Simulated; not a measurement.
# CuO (P4/nmm): notebook

The runs below take CuO through single point, equation of state, with PBE.

Program: an electronic-structure code. These are calculated values, not measurements. Logs are shortened: lines on timing, memory, paths and dates and some standing lists are left out, and cuts for length are marked.

## Step 1: The crystal as given

The structure is tetragonal, space group P4/nmm (No. 129). Conventional cell: a = 3.175 Å, b = 3.175 Å, c = 4.650 Å, α = 90.00°, β = 90.00°, γ = 90.00°. Around Cu (site symmetry -4m2) lie 4 O at 2.02 Å and 4 Cu at 2.25 Å. O (site symmetry 4mm) has 4 Cu at 2.02 Å as nearest neighbours.

The cell was built by a generator and needn't be a form met in nature.

## Step 2: Single point, PBE, 11.02 Å³/atom (volume scaled by 0.94)

input.yaml reads:

```yaml
crystal:
  lattice:
    - [3.1106712801, 0.0, 0.0]
    - [0.0, 3.1106712801, 0.0]
    - [0.0, 0.0, 4.5546168319]
  atoms:
    - { symbol: Cu, position: [0.0, 0.0, 0.0] }
    - { symbol: Cu, position: [0.5, 0.5, 0.0] }
    - { symbol: O, position: [0.5, 0.0, 0.267] }
    - { symbol: O, position: [0.0, 0.5, 0.733] }
hamiltonian:
  xc: pbe
  pseudopotentials: { kind: nc }
kpoints:
  mp_grid: { grid: [8, 8, 6] }
scf:
  occupations: { method: fermi_dirac, width: 0.05 }
output:
  forces: true
  stress: true
  eigenvalues: true
```

Potentials or basis: NC.

The run is started by

```sh
$ dft run input.yaml --threads 2 --pin off --max-ram 5632MiB --backend cpu --events-out ev --progress --plain --runs-dir out
```

Log:

```text
Warning: RAYON_NUM_THREADS=2 ignored (pool sized by the plan → 2); use --threads N
Engine: dft, aarch64-unknown-linux-gnu
Pseudopotentials: kind: nc
Pseudopotential: Cu, nc, valence charge 19, recommended cutoff 1251.723767 eV (normal), Cu.nc.paw
Pseudopotential: O, nc, valence charge 6, recommended cutoff 1240 eV (normal), O.nc.paw
Functional definition: PBE
  parameter kappa = 0.804
  parameter beta = 0.06672455060314922
  exchange = pbe_x(kappa = kappa, mu = beta*pi^2/3)
  correlation = pbe_c(beta = beta)
Crystal: 4 atoms, lattice volume = 44.072 Å³
Basis set: ecut = 1251.723767 eV, 4395 PW (Γ), exchange–correlation on 72×72×108 points (8 copies of the dense FFT grid, shifted against one another)
Bands: 30, of which v1, the nominal top of the filled ones, is band 25 counted from 1 (24 counted from 0)
Symmetry: 16 space group operations
Space group: P4/nmm (ITA 129), of the structure as read, at distance tolerance 3.5e-5 Å
k-points: 60 of 384
Non-local potential: Cu, projectors of the file, l = 0: 2, l = 1: 2, l = 2: 2, l = 3: 1
Non-local potential: O, projectors of the file, l = 0: 2, l = 1: 2, l = 2: 1
Initial density: superposition of atomic densities (chi_scale 0.1, normalization cell, long waves kept (reshape's long-wave potential 0.22 eV rms))
Initial wavefunctions: pseudopotential atomic-orbital guess
Functional: x = pbe(κ = 0.804, μ = 0.2195149727645171), c = pbe(β = 0.06672455060314922)
SCF iter   1: F=—  HF=-11250.272465 eV  |F-HF|=—  |Δ(HF+E_count)|=         —  Δρ=1.27e-1  dr2=6.41e0  ethr=3.10e-3  ⟨swp⟩=6.2  Hψ=7573  notcnv=0
preconditioner: auto → LDOS  [metal: Δε(μ)=0.035 eV  Ē_g=11.785 eV  σ=0.050 eV  W_gap=0.17  n_scr=16 (ndim 8)  ℏωp=32.6 eV  f_vac=0.163  D(μ)=3.91/eV (n_scr^D=44)  β→1.0]
SCF iter   2: F=—  HF=-11249.421915 eV  |F-HF|=—  |Δ(HF+E_count)|=   8.51e-1  Δρ=6.87e-2  dr2=2.14e0  ethr=3.10e-3  ⟨swp⟩=2.0  Hψ=2533  notcnv=0
SCF iter   3: F=—  HF=-11249.145918 eV  |F-HF|=—  |Δ(HF+E_count)|=   2.76e-1  Δρ=2.83e-2  dr2=3.43e-1  ethr=3.10e-3  ⟨swp⟩=2.0  Hψ=2107  notcnv=0
SCF iter   4: F=—  HF=-11249.103228 eV  |F-HF|=—  |Δ(HF+E_count)|=   4.27e-2  Δρ=4.25e-3  dr2=6.39e-3  ethr=6.87e-4  ⟨swp⟩=2.0  Hψ=2565  notcnv=0
SCF iter   5: F=—  HF=-11249.103267 eV  |F-HF|=—  |Δ(HF+E_count)|=   3.91e-5  Δρ=8.64e-4  dr2=1.76e-4  ethr=1.28e-5  ⟨swp⟩=2.3  Hψ=2834  notcnv=0
SCF iter   6: F=—  HF=-11249.103257 eV  |F-HF|=—  |Δ(HF+E_count)|=   9.73e-6  Δρ=1.43e-4  dr2=4.94e-6  ethr=3.52e-7  ⟨swp⟩=2.0  Hψ=2827  notcnv=0
SCF iter   7: F=—  HF=-11249.103465 eV  |F-HF|=—  |Δ(HF+E_count)|=   2.07e-4  Δρ=2.54e-5  dr2=2.49e-7  ethr=9.89e-9  ⟨swp⟩=2.0  Hψ=2682  notcnv=0
SCF iter   8: F=-11249.103464 eV  HF=-11249.103464 eV  |F-HF|=2.65e-9  |Δ(HF+E_count)|=   5.69e-8  Δρ=4.17e-6  dr2=5.31e-9  ethr=2.00e-10  ⟨swp⟩=6.0  Hψ=7752  notcnv=0
SCF 1 converged in 8 iterations: F = -11249.103464 eV  dr2 = 5.31e-9
SCF converged after 8 iterations
Free energy (F): -11249.103464 eV
Harris-Foulkes:  -11249.103464 eV  (|F-HF|=2.65e-9)
Internal energy: -11249.049528 eV  (E = F + TS)
E sigma→0 (E₀):  -11249.076496 eV
Entropy (-TS):   -0.053936 eV (-13.484 meV/atom)
Fermi energy:    10.080487 eV
--- Per-component energies (eV) ---
  E_band       = -954.985046
  E_kinetic    = 5383.976811
  E_local      = -12775.093413  (includes V_loc(G=0)·N_el)
  E_nonlocal   = -1987.540076
  E_hartree    = 4998.266362
  E_xc         = -1525.236647
  E_vxc        = -1572.863607  (∫ρ·V_xc dr)
  E_ewald      = -5343.422564
  E_smearing   = -0.053936  (= −TS)
  E_closure    = -0.000000  (closes the sum)
  Σ components = -11249.103464   (vs F -11249.103464, Δ=0.00e0)
--- Forces (eV/Å), atoms counted from 1 ---
  atom   1  Cu    -0.00000000     0.00000000     0.00000000
  atom   2  Cu    -0.00000000     0.00000000     0.00000000
  atom   3  O      0.00000000     0.00000000    -0.08078404
  atom   4  O      0.00000000     0.00000000     0.08078404
  max |Σ_I F_I| component: 6.94e-18 eV/Å
--- Stress (GPa, compression-positive) ---
       45.241535       0.000000       0.000000
        0.000000      45.241535       0.000000
        0.000000       0.000000      -1.001684
  P = ⅓ Tr σ = 29.8271 GPa (298.271 kbar)
--- Band table (eV; the first three rows and the last of 60) ---
  k-point 0: bands = ["-102.5420", "-102.4698", "-60.0631", "-60.0631", "-59.9417", "-59.8815", "-59.7992", "-59.7992", "-8.9197", "-7.9951", "3.2658", "4.2209", "4.7353", "4.7353", "5.1766", "6.1550", "6.1550", "8.1185", "8.1250", "8.7515", "8.9244", "8.9244", "9.5903", "9.7000", "10.5448", "10.5448", "11.2454", "16.6851", "21.4770", "21.4770"]
  k-point 1: bands = ["-102.5420", "-102.4698", "-60.0631", "-60.0631", "-59.9417", "-59.8815", "-59.7992", "-59.7992", "-8.8715", "-8.0484", "3.3055", "4.1339", "4.7031", "4.7031", "5.1768", "6.2004", "6.2004", "8.1316", "8.1355", "8.7515", "8.9508", "8.9508", "9.4964", "9.5903", "10.4996", "10.4996", "11.6926", "16.5379", "21.4747", "21.4747"]
  k-point 2: bands = ["-102.5420", "-102.4698", "-60.0631", "-60.0631", "-59.9417", "-59.8815", "-59.7992", "-59.7992", "-8.7494", "-8.1810", "3.4327", "3.9129", "4.6439", "4.6439", "5.1770", "6.2860", "6.2860", "8.1449", "8.1493", "8.7515", "9.0107", "9.0107", "9.2801", "9.5903", "10.4020", "10.4020", "12.4902", "16.1537", "21.4711", "21.4711"]
  k-point 59: bands = ["-102.5055", "-102.5055", "-60.0990", "-60.0990", "-59.9106", "-59.9106", "-59.7739", "-59.7739", "-7.9387", "-7.9387", "3.8831", "3.8831", "5.5699", "5.5699", "6.1183", "6.1183", "6.5463", "6.5463", "7.0208", "7.0208", "8.1516", "8.1516", "8.3241", "8.3241", "9.8021", "9.8021", "16.8169", "16.8169", "19.9444", "19.9444"]
```

It took 11 s on 2 threads of Arm Neoverse V1, shared host; peak memory 0.49 GiB.

What came out:

```yaml
Free_energy: -11249.1035 eV
Pressure: 29.8 GPa
Largest_force: 0.081 eV/Å
Band_gap_on_the_k_mesh: none (metal or under the smearing width)
```

Caveat: the run has no spin polarisation; semilocal functionals often make such compounds metallic where correlation or magnetic order opens a gap, which also shifts bond lengths.

## Step 3: Single point, PBE, 11.25 Å³/atom (volume scaled by 0.96)

input.yaml: that of step 2 with these lines changed.

```diff
@@ -2,5 +2,5 @@
   lattice:
-    - [3.1106712801, 0.0, 0.0]
-    - [0.0, 3.1106712801, 0.0]
-    - [0.0, 0.0, 4.5546168319]
+    - [3.1325781376, 0.0, 0.0]
+    - [0.0, 3.1325781376, 0.0]
+    - [0.0, 0.0, 4.5866926551]
   atoms:
```

Potentials or basis: NC.

The run is started by

```sh
$ dft run input.yaml --threads 2 --pin off --max-ram 5632MiB --backend cpu --events-out ev --progress --plain --runs-dir out
```

Run time: 8.1 s. Hardware: 2 threads of Arm Neoverse V1, shared host; peak memory 0.51 GiB.

The run converged. Its results:

* Free energy: -11249.2638 eV
* Pressure: 25.1 GPa
* Largest force: 0.377 eV/Å
* Band gap on the k mesh: none (metal or under the smearing width)

Caveat: the run has no spin polarisation; semilocal functionals often make such compounds metallic where correlation or magnetic order opens a gap, which also shifts bond lengths.

## Step 4: Single point, PBE, 11.49 Å³/atom (volume scaled by 0.98)

input.yaml: that of step 3 with these lines changed.

```diff
@@ -2,5 +2,5 @@
   lattice:
-    - [3.1325781376, 0.0, 0.0]
-    - [0.0, 3.1325781376, 0.0]
-    - [0.0, 0.0, 4.5866926551]
+    - [3.1541828075, 0.0, 0.0]
+    - [0.0, 3.1541828075, 0.0]
+    - [0.0, 0.0, 4.6183260179]
   atoms:
```

The run is started by

```sh
$ dft run input.yaml --threads 2 --pin off --max-ram 5632MiB --backend cpu --events-out ev --progress --plain --runs-dir out
```

Run time: 8.3 s. Hardware: 2 threads of Arm Neoverse V1, shared host; peak memory 0.52 GiB.

It converged, with:

| Item | Value |
| --- | --- |
| Free energy | -11249.3978 eV |
| Pressure | 20.8 GPa |
| Largest force | 0.648 eV/Å |
| Band gap on the k mesh | none (metal or under the smearing width) |

Caveat: the run has no spin polarisation; semilocal functionals often make such compounds metallic where correlation or magnetic order opens a gap, which also shifts bond lengths.

## Step 5: Single point, PBE, 11.72 Å³/atom

input.yaml: that of step 4 with these lines changed.

```diff
@@ -2,5 +2,5 @@
   lattice:
-    - [3.1541828075, 0.0, 0.0]
-    - [0.0, 3.1541828075, 0.0]
-    - [0.0, 0.0, 4.6183260179]
+    - [3.1754955, 0.0, 0.0]
+    - [0.0, 3.1754955, 0.0]
+    - [0.0, 0.0, 4.64953187]
   atoms:
```

The run is started by

```sh
$ dft run input.yaml --threads 2 --pin off --max-ram 5632MiB --backend cpu --events-out ev --progress --plain --runs-dir out
```

Run time: 8.5 s. Hardware: 2 threads of Arm Neoverse V1, shared host; peak memory 0.52 GiB.

The run converged. Its results:

| Quantity | Value |
| --- | --- |
| Free energy | -11249.5078 eV |
| Pressure | 16.9 GPa |
| Largest force | 0.897 eV/Å |
| Band gap on the k mesh | none (metal or under the smearing width) |

Caveat: the run has no spin polarisation; semilocal functionals often make such compounds metallic where correlation or magnetic order opens a gap, which also shifts bond lengths.

## Step 6: Single point, PBE, 11.96 Å³/atom (volume scaled by 1.02)

input.yaml: that of step 5 with these lines changed.

```diff
@@ -2,5 +2,5 @@
   lattice:
-    - [3.1754955, 0.0, 0.0]
-    - [0.0, 3.1754955, 0.0]
-    - [0.0, 0.0, 4.64953187]
+    - [3.1965258844, 0.0, 0.0]
+    - [0.0, 3.1965258844, 0.0]
+    - [0.0, 0.0, 4.6803243692]
   atoms:
```

Potentials or basis: NC.

The run is started by

```sh
$ dft run input.yaml --threads 2 --pin off --max-ram 5632MiB --backend cpu --events-out ev --progress --plain --runs-dir out
```

Wall time 8.8 s (2 threads of Arm Neoverse V1, shared host); peak memory 0.53 GiB.

Results (log left out):

```yaml
Free_energy: -11249.5964 eV
Pressure: 13.4 GPa
Largest_force: 1.125 eV/Å
Band_gap_on_the_k_mesh: none (metal or under the smearing width)
```

Caveat: the run has no spin polarisation; semilocal functionals often make such compounds metallic where correlation or magnetic order opens a gap, which also shifts bond lengths; forces of over 1 eV/Å show positions far from the minimum, so gaps and moduli don't describe the material at rest.

## Step 7: Single point, PBE, 12.19 Å³/atom (volume scaled by 1.04)

input.yaml: that of step 6 with these lines changed.

```diff
@@ -2,5 +2,5 @@
   lattice:
-    - [3.1965258844, 0.0, 0.0]
-    - [0.0, 3.1965258844, 0.0]
-    - [0.0, 0.0, 4.6803243692]
+    - [3.2172831276, 0.0, 0.0]
+    - [0.0, 3.2172831276, 0.0]
+    - [0.0, 0.0, 4.7107169375]
   atoms:
@@ -21 +21,5 @@
   eigenvalues: true
+  write_density: true
+  write_potential: true
+  elf: true
+  volumetric_format: npy
```

The run is started by

```sh
$ dft run input.yaml --threads 2 --pin off --max-ram 5632MiB --backend cpu --events-out ev --progress --plain --runs-dir out
```

Wall time 12 s (2 threads of Arm Neoverse V1, shared host); peak memory 0.54 GiB.

Results (log left out):

- Free energy: -11249.6656 eV
- Pressure: 10.3 GPa
- Largest force: 1.335 eV/Å
- Band gap on the k mesh: none (metal or under the smearing width)

Caveat: the run has no spin polarisation; semilocal functionals often make such compounds metallic where correlation or magnetic order opens a gap, which also shifts bond lengths; forces of over 1 eV/Å show positions far from the minimum, so gaps and moduli don't describe the material at rest.

## Step 8: Single point, PBE, 12.42 Å³/atom (volume scaled by 1.06)

input.yaml: that of step 7 with these lines changed.

```diff
@@ -2,5 +2,5 @@
   lattice:
-    - [3.2172831276, 0.0, 0.0]
-    - [0.0, 3.2172831276, 0.0]
-    - [0.0, 0.0, 4.7107169375]
+    - [3.2377759293, 0.0, 0.0]
+    - [0.0, 3.2377759293, 0.0]
+    - [0.0, 0.0, 4.7407223129]
   atoms:
@@ -21,5 +21 @@
   eigenvalues: true
-  write_density: true
-  write_potential: true
-  elf: true
-  volumetric_format: npy
```

The run is started by

```sh
$ dft run input.yaml --threads 2 --pin off --max-ram 5632MiB --backend cpu --events-out ev --progress --plain --runs-dir out
```

It took 9.9 s on 2 threads of Arm Neoverse V1, shared host; peak memory 0.55 GiB.

The run converged. Its results:

| Item | Value |
| --- | --- |
| Free energy | -11249.7174 eV |
| Pressure | 7.4 GPa |
| Largest force | 1.527 eV/Å |
| Band gap on the k mesh | none (metal or under the smearing width) |

Caveat: the run has no spin polarisation; semilocal functionals often make such compounds metallic where correlation or magnetic order opens a gap, which also shifts bond lengths; forces of over 1 eV/Å show positions far from the minimum, so gaps and moduli don't describe the material at rest.

## Step 9: Equation of state, PBE

Potentials or basis: NC.

This step only gathers the single runs of the series.

Results:

```yaml
Equilibrium_volume: "13.18 Å³/atom (rough: see the caveat)"
Bulk_modulus_at_fixed_shape_and_positions: 109 GPa (rough)
```

Energy against volume, from the lowest point:
```
volume (Å³/atom)  energy (meV/atom)
          11.018             153.48
          11.252             113.38
          11.487              79.90
          11.721              52.38
          11.956              30.24
          12.190              12.93
          12.424               0.00
```

Caveat: the minimum lies near or beyond the end of the volumes run; the cell was scaled at fixed shape and fractional positions, which overstates the stiffness of a crystal with free parameters, most of all of layers and chains; the run has no spin polarisation.
